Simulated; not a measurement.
# ScAs: settings compared

The input file (plane waves):

```yaml
crystal:
  lattice:
    - [0.0, 2.769006, 2.769006]
    - [2.769006, 0.0, 2.769006]
    - [2.769006, 2.769006, 0.0]
  atoms:
    - { symbol: As, position: [0.0, 0.0, 0.0] }
    - { symbol: Sc, position: [0.5, 0.5, 0.5] }
  symmetry: { tolerance: 0.0003 }
kpoints:
  mp_grid: { grid: [6, 6, 6], shift: [0, 0, 0] }
magnetization:
  spin_polarized: false
scf:
  occupations: { method: fermi_dirac }
hamiltonian:
  pseudopotentials: { kind: paw }
  xc: r2scan
basis:
  ecutwfc: 500
output:
  forces: true
  stress: true
  eigenvalues: true
relax:
  max_steps: 40
  cell: {}
```

Launch command:

```bash
dft run input.yaml --threads 1 --pin off --max-ram 2560MiB --backend cpu --events-out ev --progress --plain --runs-dir out
```

Origin of the cell: a known structure type with other elements, at an estimated volume, so it need not be a known compound.

The smearing width isn't typed, so it takes its default of 0.1 eV.

Output of this run (shortened):

```
SCF iter   1: F=—  HF=-7008.357151 eV  Δρ=1.42e-2  dr2=1.45e-1  dr2_τ=8.85e-3
SCF iter   2: F=—  HF=-7008.380972 eV  Δρ=9.27e-3  dr2=5.64e-2  dr2_τ=4.98e-3
SCF iter   3: F=—  HF=-7008.366529 eV  Δρ=2.06e-3  dr2=1.28e-3  dr2_τ=5.55e-5
SCF iter   4: F=—  HF=-7008.367384 eV  Δρ=1.26e-3  dr2=1.18e-3  dr2_τ=2.22e-5
SCF iter   5: F=—  HF=-7008.367186 eV  Δρ=6.99e-4  dr2=3.75e-4  dr2_τ=2.36e-6
SCF iter   6: F=—  HF=-7008.367113 eV  Δρ=9.28e-5  dr2=5.56e-6  dr2_τ=5.71e-8
SCF iter   7: F=—  HF=-7008.367111 eV  Δρ=8.65e-6  dr2=4.03e-8  dr2_τ=1.29e-9
SCF iter   8: F=-7008.367111 eV  HF=-7008.367111 eV  Δρ=1.90e-6  dr2=2.45e-9  dr2_τ=6.64e-11
relax step   1: F+E_penalty+E_count = -7008.367111 eV  Δ(F+E_penalty+E_count) = +0.000e0 eV  max|allowed force component| = 0.0 eV/Å  Δτ_max = 0.0000 Å  P = -2.914 GPa  Ω = 42.462 Å³  (8 SCF […]
relax step   2: F+E_penalty+E_count = -7008.368452 eV  Δ(F+E_penalty+E_count) = -1.341e-3 eV  max|allowed force component| = 0.0 eV/Å  Δτ_max = 0.0000 Å  P = +3.190 GPa  Ω = 39.734 Å³  energy […]
relax step   3: F+E_penalty+E_count = -7008.380720 eV  Δ(F+E_penalty+E_count) = -1.227e-2 eV  max|allowed force component| = 0.0 eV/Å  Δτ_max = 0.0000 Å  P = -0.144 GPa  Ω = 41.114 Å³  energy […]
relax step   4: F+E_penalty+E_count = -7008.380769 eV  Δ(F+E_penalty+E_count) = -4.920e-5 eV  max|allowed force component| = 0.0 eV/Å  Δτ_max = 0.0000 Å  P = -0.007 GPa  Ω = 41.053 Å³  energy […]
relax step   5: F+E_penalty+E_count = -7008.380341 eV  Δ(F+E_penalty+E_count) = +4.278e-4 eV  max|allowed force component| = 0.0 eV/Å  Δτ_max = 0.0000 Å  P = -0.012 GPa  Ω = 41.053 Å³  stress off target by 1.24e-2 GPa […]
SCF 5 converged in 5 iterations: F = -7008.380341 eV  dr2 = 1.32e-11
basis re-selected at this cell: Δ(F+E_penalty+E_count) = +4.278e-4 eV, ΔP = -0.006 GPa vs the last step (what re-selecting the basis moved, of the pressure what is left beyond the Pulay corre […]
SCF converged after 5 iterations
Free energy (F): -7008.380341 eV
Harris-Foulkes:  -7008.380341 eV  (|F-HF|=1.27e-11)
Internal energy: -7008.372150 eV  (E = F + TS)
E sigma→0 (E₀):  -7008.376245 eV
Entropy (-TS):   -0.008192 eV (-4.096 meV/atom)
Fermi energy:    10.840660 eV
--- Per-component energies (eV) ---
  E_band       = -384.104066
  E_kinetic    = 366.696411
  E_local      = -2428.585242  (includes V_loc(G=0)·N_el)
  E_nonlocal   = -590.164033
  E_hartree    = 1192.083746
  E_xc         = -176.982788
  E_vxc        = -229.235164  (∫ρ·V_xc dr)
  E_paw        = -2811.186000  (= ΣΔE_a)
  E_vpaw       = 99.361543  (= ΣTr[D̂ρ^β])
  E_aug_tail   = -0.000003  (compensation charges beyond the density's cutoff)
  E_vtau       = 13.655031  (kinetic-family band-sum trace: ∫τ·v_τ [+ j·A + Jᵃ·Aᵃ] dr)
  E_ewald      = -2558.538341
  E_core_change = -1.695900  (= ΣΔE_core)
  E_smearing   = -0.008192  (= −TS)
  Σ components = -7008.380341   (vs F -7008.380341, Δ=0.00e0)
--- Forces (eV/Å), atoms counted from 1 ---
  atom   1  As    -0.000000     0.000000     0.000000
  atom   2  Sc     0.000000    -0.000000    -0.000000
  max |Σ_I F_I| component: 0.0 eV/Å
--- Stress (GPa, compression-positive) ---
       -0.012441      -0.000000      -0.000000
       -0.000000      -0.012441      -0.000000
       -0.000000      -0.000000      -0.012441
  P = ⅓ Tr σ = -0.0124 GPa (-0.124 kbar)
--- Relaxed structure (4 steps of the walk, 4 accepted, 1 SCFs on fresh bases) ---
  F+E_penalty+E_count = -7008.380341 eV   max|allowed force component| = 0.0 eV/Å   (the final SCF, on the basis selected at the relaxed cell)
  cell:  # Å, volume = 41.0526 Å³
    - [0.0, 2.738022, 2.738022]
    - [2.738022, 0.0, 2.738022]
    - [2.738022, 2.738022, 0.0]
  atoms:
    - { symbol: As, position: [0.0, 0.0, 0.0] }
    - { symbol: Sc, position: [0.500000, 0.500000, 0.500000] }
```

The same input was run again with these changes:

1. `scf.occupations.method` fermi_dirac → methfessel_paxton; `scf.occupations.width` default → 0.05
2. `accuracy` default → medium
3. `basis.ecutwfc` 500 → "500 eV"
4. `basis.ecutwfc` 500 → "350 eV"; `hamiltonian.hubbard` default → { sites: [{ species: Sc, l: d, u_eff: 3.0 }], double_counting: amf }; `scf.mixing.algorithm` default → anderson; `scf.mixing.beta` default → 0.5

```tsv
run	end	SCF iterations	volume (Å³/atom)	max force component (eV/Å)	gap on mesh (eV)	moment (μB)	ΔE(σ→0) (meV/atom)
base	converged	30	20.53	0.000	none	–	0
1	converged	31	20.54	0.000	none	–	-0.47
2	converged	30	20.53	0.000	none	–	0.00
3	converged	30	20.53	0.000	none	–	0.00
4	converged	41	20.54	0.000	none	–	–
```

Energies are compared only where functional, datasets, charge and starting cell are the same.

Not properties of the system: run 4 (too coarse or loose: `basis.ecutwfc` = "350 eV").

Caveats of the base run: the k mesh is coarse if the cell is a metal; the relaxation held the start's symmetry, so the end may be a saddle point.

Run 4: the cutoff lies below the datasets' advice.

The base run took 8.3 s of wall time on 1 CPU thread(s) of a shared host, from the program's own first density.
